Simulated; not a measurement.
input.yaml

```yaml
crystal:
  lattice:
    - [4.2709868528, 0.0, 0.0]
    - [-2.1354934264, 3.6987831137, 0.0]
    - [0.0, 0.0, 2.6765419817]
  atoms:
    - { symbol: Re, position: [0.0, 0.0, 1.0] }
    - { symbol: Re, position: [0.3333333333, 0.6666666667, 0.5] }
    - { symbol: Re, position: [0.6666666667, 0.3333333333, 0.5] }
hamiltonian:
  xc: revpbe
  pseudopotentials:
    kind: paw
    paw:
      Re: "pseudopotentials/Re.paw"
basis:
  ecutwfc: 420
  fft_grid_basis: typed
kpoints:
  mp_grid: { grid: [9, 9, 13], shift: [0, 0, 0] }
magnetization:
  spin_polarized: false
scf:
  occupations: { method: fermi_dirac, width: 0.1 }
  lower_state_search: "off"
output:
  stress: true
```

Output

```
Engine: dft, aarch64-unknown-linux-gnu
Pseudopotentials: kind: paw
Pseudopotential: Re, paw, valence charge 15, recommended cutoff 420 eV (normal) 
Functional definition: revPBE
  parameter kappa = 1.245
  parameter beta = 0.06672455060314922
  exchange = pbe_x(kappa = kappa, mu = beta*pi^2/3)
  correlation = pbe_c(beta = beta)
Crystal: 3 atoms, lattice volume = 42.283 Å³
Basis set: ecut = 420 eV, 843 PW (Γ)
Bands: 27, of which v1, the nominal top of the filled ones, is band 23 counted from 1 (22 counted from 0)
Symmetry: 24 space group operations
Space group: P6/mmm (ITA 191), of the structure as read, at distance tolerance 3.5e-5 Å
k-points: 84 of 1053
Non-local potential: Re, projectors of the file, l = 0: 3, l = 1: 2, l = 2: 2, l = 3: 1
PAW form: soft (Blöchl's): semilocal exchange-correlation on the pseudo side does not see the compensation charge
PAW frozen core: Re, regenerated for the run's functional, and the local potential with it (the file was generated under x = pbe(κ = 0.804, μ = 0.2195149727645171), c = pbe(β = 0.06672455060314922))
PAW one-centre angular grid: Re, 590 points (default); XC on 64 Gauss nodes
Initial density: superposition of atomic densities (neutral atoms: chi_scale 0, normalization atom), corrected by the library's trained network
Initial wavefunctions: pseudopotential atomic-orbital guess
Functional: x = revpbe(κ = 1.245, μ = 0.2195149727645171), c = pbe(β = 0.06672455060314922)
SCF iter   1: F=—  HF=-32630.999499 eV  |F-HF|=—  |Δ(HF+E_count)|=         —  Δρ=1.14e-2  dr2=6.83e-2  ethr=1.77e-3  ⟨swp⟩=5.1  Hψ=8855  notcnv=0
SCF iter   2: F=—  HF=-32630.999579 eV  |F-HF|=—  |Δ(HF+E_count)|=   7.99e-5  Δρ=7.43e-3  dr2=3.51e-2  ethr=1.52e-4  ⟨swp⟩=1.0  Hψ=2940  notcnv=0
SCF iter   3: F=—  HF=-32630.997184 eV  |F-HF|=—  |Δ(HF+E_count)|=   2.39e-3  Δρ=7.54e-4  dr2=1.07e-4  ethr=7.80e-5  ⟨swp⟩=2.0  Hψ=2645  notcnv=0
SCF iter   4: F=—  HF=-32630.997161 eV  |F-HF|=—  |Δ(HF+E_count)|=   2.35e-5  Δρ=2.03e-4  dr2=1.89e-5  ethr=2.38e-7  ⟨swp⟩=2.9  Hψ=4500  notcnv=0
SCF iter   5: F=—  HF=-32630.997156 eV  |F-HF|=—  |Δ(HF+E_count)|=   4.81e-6  Δρ=2.68e-5  dr2=1.80e-7  ethr=4.20e-8  ⟨swp⟩=2.1  Hψ=3299  notcnv=0
SCF iter   6: F=-32630.997156 eV  HF=-32630.997156 eV  |F-HF|=1.49e-10  |Δ(HF+E_count)|=   3.83e-8  Δρ=5.21e-6  dr2=4.71e-9  ethr=2.22e-10  ⟨swp⟩=4.0  Hψ=7174  notcnv=0
SCF 1 converged in 6 iterations: F = -32630.997156 eV  dr2 = 4.71e-9
SCF converged after 6 iterations
Free energy (F): -32630.997156 eV
Harris-Foulkes:  -32630.997156 eV  (|F-HF|=1.49e-10)
Internal energy: -32630.930930 eV  (E = F + TS)
E sigma→0 (E₀):  -32630.964043 eV
Entropy (-TS):   -0.066226 eV (-22.075 meV/atom)
Fermi energy:    25.341449 eV
--- Per-component energies (eV) ---
  E_band       = -159.044451
  E_kinetic    = 1636.627789
  E_local      = -2189.339058  (includes V_loc(G=0)·N_el)
  E_nonlocal   = 144.772058
  E_hartree    = 798.118415
  E_xc         = -1216.920113
  E_vxc        = -916.990936  (∫ρ·V_xc dr)
  E_paw        = -26004.790695  (= ΣΔE_a)
  E_vpaw       = -430.350686  (= ΣTr[D̂ρ^β])
  E_aug_tail   = -0.000219  (compensation charges beyond the density's cutoff)
  E_ewald      = -5799.359213
  E_core_change = -0.039894  (= ΣΔE_core)
  E_smearing   = -0.066226  (= −TS)
  E_closure    = 0.000000  (closes the sum)
  Σ components = -32630.997156   (vs F -32630.997156, Δ=0.00e0)
--- Stress (GPa, compression-positive) ---
       35.665389      -0.000000      -0.000000
       -0.000000      35.665389       0.000000
       -0.000000       0.000000      30.671885
  P = ⅓ Tr σ = 34.0009 GPa (340.009 kbar)
```

Command:

```sh
dft run input.yaml --threads 2 --pin off --max-ram 5120MiB --backend cpu --events-out ev --progress --plain --runs-dir out
```

On 2 threads of Arm Neoverse V2 (shared host) this took about 1.9 s of wall time and 3.6 s of CPU time.
